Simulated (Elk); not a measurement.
## Equation of state of CuO under PBEsol

The structure is cubic, space group Pm-3m (No. 221). Conventional cell: a = 2.553 Å, b = 2.553 Å, c = 2.553 Å, α = 90.00°, β = 90.00°, γ = 90.00°. Cu (site symmetry m-3m) has 8 O at 2.21 Å as nearest neighbours. O (site symmetry m-3m) has 8 Cu at 2.21 Å as nearest neighbours.

Measurements of this composition are mostly on another form, of space group No. 15.

The cell was scaled at fixed shape and fractions and run with Elk, all-electron APW+lo, large basis; PBEsol, k mesh 10 × 10 × 10 on the cell of 2 atoms, fermi-dirac occupations of 0.05 eV, no spin polarisation, no spin-orbit coupling. Energies are those that the program minimises, any entropy of the smearing included. For a metal such a mesh isn't converged to the digits shown.

```tsv
V (Å³/atom)	energy over the lowest row (meV/atom)
7.8167	66.21
7.9830	41.45
8.1493	23.08
8.3156	?
8.4819	2.93
8.6482	0.00
8.8145	1.19
```

Question: Fit the third-order Birch-Murnaghan form, give V0, B0 and B′, and predict the energy left open.

Answer: With y = (V0/V)^(2/3), E = E0 + (9 V0 B0/16) [(y - 1)³ B′ + (y - 1)² (6 - 4y)]. Least squares through the rows shown give V0 = 8.6807 Å³/atom, E0 = -0.08 meV, B0 = 202.3 GPa (1 eV/Å³ = 160.218 GPa) and B′ = 4.72, with a largest miss of 0.02 meV. At V = 8.3156 the form with these constants gives 10.44 meV; the run gave 10.43 meV an atom.

Cost: the PBEsol equation of state behind this (2 atoms in its input) took 2.4 min of wall time on 2 threads of AMD EPYC 9R45 (Zen 5). Command: `OMP_NUM_THREADS=2 elk`. The host was shared with other jobs, which can slow a run.
